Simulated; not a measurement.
These are results of an electronic-structure code, DFT PBE, scalar-relativistic, plane waves, PAW, and for the lanthanide a 4f-in-core norm-conserving potential, not measurements. Settings: cutoff 770 eV, Γ-centred meshes spaced at most about 0.3 Å⁻¹, and about 0.25 Å⁻¹ or finer for metals (2π included), Gaussian smearing. No spin polarisation.

All energies are static (0 K, no zero-point motion).

Question: Order these relaxed structures of Cs4ErTe by energy, lowest first, with the energy over the lowest of them.
A.

```
Cs Er Te
1.0
     7.27163    0.00000    0.00000
    -3.63582    6.29742    0.00000
     0.00000    0.00000   10.17516
Cs Er Te
4 1 1
Direct
  0.33333 0.66667 0.34349
  0.66667 0.33333 0.34349
  0.33333 0.66667 0.88169
  0.66667 0.33333 0.88169
  0.00000 0.00000 0.10157
  0.00000 0.00000 0.82281
```

B.

```
Cs Er Te
1.0
    -5.74202    5.74202    3.04586
     5.74202   -5.74202    3.04586
     5.74202    5.74202   -3.04586
Cs Er Te
4 1 1
Direct
  0.91008 0.41008 0.82016
  0.58992 0.08992 0.17984
  0.08992 0.91008 0.50000
  0.41008 0.58992 0.50000
  0.50000 0.50000 0.00000
  0.00000 0.00000 0.00000
```

Answer: B (0 meV/atom), A (70 meV/atom). Forms: B I422; A P6mm. Counting Cs or Er atoms around Te (for each partner element, those within 1.25 times its shortest distance or 1.15 times the sum of covalent radii, where it is the nearest in units of that sum or under 1.3; a plus sign parts groups by distance over the sum of covalent radii): B has Te 2+8; A has Te 1+6. Both come from invented guesses.

Spin–orbit coupling, which can matter for Te, is left out. Cells relaxed within their symmetry can be saddle points. Some candidate types were left out of the draw beforehand, so a known form may be missing.

The lanthanide is trivalent by construction, without f bands, f moments or other valences.
